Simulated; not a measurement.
ScGa3 (AuCu3-type structure)

Method: PBE, scalar-relativistic; no spin polarisation; PAW, 420 eV, 8×8×8 k-mesh, Gaussian smearing of 0.05 eV; PAW files: the program's generated set soft_2.

```
Sc Ga
1.0
     4.12400    0.00000    0.00000
     0.00000    4.12400    0.00000
     0.00000    0.00000    4.12400
Sc Ga
1 3
Cartesian
  0.0000 0.0000 0.0000
  0.0000 2.0620 2.0620
  2.0620 2.0620 0.0000
  2.0620 0.0000 2.0620
```

The start was a prototype's sites filled with these elements; the Crystallography Open Database holds the compound in this structure.

Cell and atoms are those of this level's equilibrium.

The cell has space group Pm-3m (read at 0.01 Å). In it the stress is 0.00, 0.00, 0.00, 0.00, 0.00, 0.00 GPa and the largest force component 0.000 eV/Å. Each change below starts from this cell, without further relaxation. Stress is in GPa, positive in compression, in the order xx, yy, zz, yz, xz, xy; energies are counted from the cell above and are free energies with the smearing's entropy, which match forces and stress in a metal.

What happens when atom 4 (Ga) is moved by 0.05 Å along z?

The energy changes by 5.8 meV per cell, and the force on it along the shift is -0.230 eV/Å (−F/u = 4.61 eV/Å²). Stress: 0.05, 0.01, 0.04, 0.00, 0.00, 0.00.
| atom | Fx (eV/Å) | Fy | Fz |
| --- | --- | --- | --- |
| Sc1 | 0.000 | 0.000 | 0.172 |
| Ga2 | 0.000 | 0.000 | -0.022 |
| Ga3 | 0.000 | 0.000 | 0.080 |
| Ga4 | 0.000 | 0.000 | -0.230 |
In a harmonic crystal the energy would rise by −½F·u = ½ × 4.61 × 0.05² eV = 5.8 meV, which matches.

What happens when atom 4 (Ga) is moved by 0.05 Å along x?

The energy changes by 5.8 meV per cell, and the force on it along the shift is -0.230 eV/Å (−F/u = 4.61 eV/Å²). Stress: 0.04, 0.01, 0.05, 0.00, 0.00, 0.00.
| atom | Fx (eV/Å) | Fy | Fz |
| --- | --- | --- | --- |
| Sc1 | 0.172 | 0.000 | 0.000 |
| Ga2 | 0.080 | 0.000 | 0.000 |
| Ga3 | -0.022 | 0.000 | 0.000 |
| Ga4 | -0.230 | 0.000 | 0.000 |
In a harmonic crystal the energy would rise by −½F·u = ½ × 4.61 × 0.05² eV = 5.8 meV, which matches.

What stress follows from an engineering strain of -1 % in xx, atoms carried along?

1.54, 0.38, 0.38, 0.00, 0.00, 0.00 GPa; the energy changes by 3.3 meV per cell.
The change of the stress over the strain gives a clamped-atom stiffness of about 154 GPa for this component, a secant value that lies under the elastic constant in tension and over it in compression, by several per cent for each per cent of strain.
In a harmonic crystal the energy would rise by V(½Cε² − σ₀ε), with σ₀ the stress of the unstrained cell, = 3.4 meV, which matches.

What stress follows from an engineering strain of 2 % in xy, atoms carried along?

0.05, 0.05, 0.00, 0.00, 0.00, -0.94 GPa; the energy changes by 4.2 meV per cell.
The change of the stress over the strain gives a clamped-atom stiffness of about 47 GPa for this component.
In a harmonic crystal the energy would rise by V(½Cε² − σ₀ε), with σ₀ the stress of the unstrained cell, = 4.1 meV, which matches.

All atoms and the cell are disturbed at random:
```xyz
4
Lattice="4.2089 -0.0240 -0.0917 -0.0240 4.1070 0.0557 -0.0917 0.0557 4.1271" Properties=species:S:1:pos:R:3 pbc="T T T"
Sc   -0.1085    0.1748   -0.0641
Ga   -0.1142    2.0527    2.2143
Ga    2.2044    1.9365   -0.0150
Ga    2.1115   -0.0254    1.9559
```
Give the energy change, the stress and the forces.

477.8 meV per cell; stress 0.77, 3.16, 1.93, -2.82, 0.80, -1.30 GPa.
| atom | Fx (eV/Å) | Fy | Fz |
| --- | --- | --- | --- |
| Sc1 | 1.309 | -1.906 | 0.978 |
| Ga2 | 0.382 | 0.950 | -0.924 |
| Ga3 | -1.036 | 1.072 | -0.001 |
| Ga4 | -0.655 | -0.116 | -0.053 |

All atoms and the cell are disturbed at random:
```xyz
4
Lattice="4.1385 0.0200 0.0234 0.0200 4.1277 0.0012 0.0234 0.0012 4.0710" Properties=species:S:1:pos:R:3 pbc="T T T"
Sc    0.0124    0.0325    0.0346
Ga    0.0127    2.0837    2.0026
Ga    2.0990    2.0332   -0.0283
Ga    2.0578   -0.0004    2.0866
```
Give the energy change, the stress and the forces.

32.8 meV per cell; stress 0.14, 0.48, 1.89, 0.03, -0.56, -0.44 GPa.
| atom | Fx (eV/Å) | Fy | Fz |
| --- | --- | --- | --- |
| Sc1 | -0.089 | -0.290 | -0.219 |
| Ga2 | 0.027 | 0.031 | 0.202 |
| Ga3 | -0.067 | 0.270 | 0.148 |
| Ga4 | 0.129 | -0.010 | -0.131 |

Cost: 7 timed runs behind this (PBE single point; inputs of 4 atoms) needed 4.3 to 27 s of wall time each (median 17 s), on 2 threads of Arm Neoverse V1. Launch command: `dft run input.yaml --threads 2 --pin off --max-ram 2662MiB --backend cpu --events-out ev --progress --plain --runs-dir out`. The hosts were shared, so the times are rough. The program was a development build.
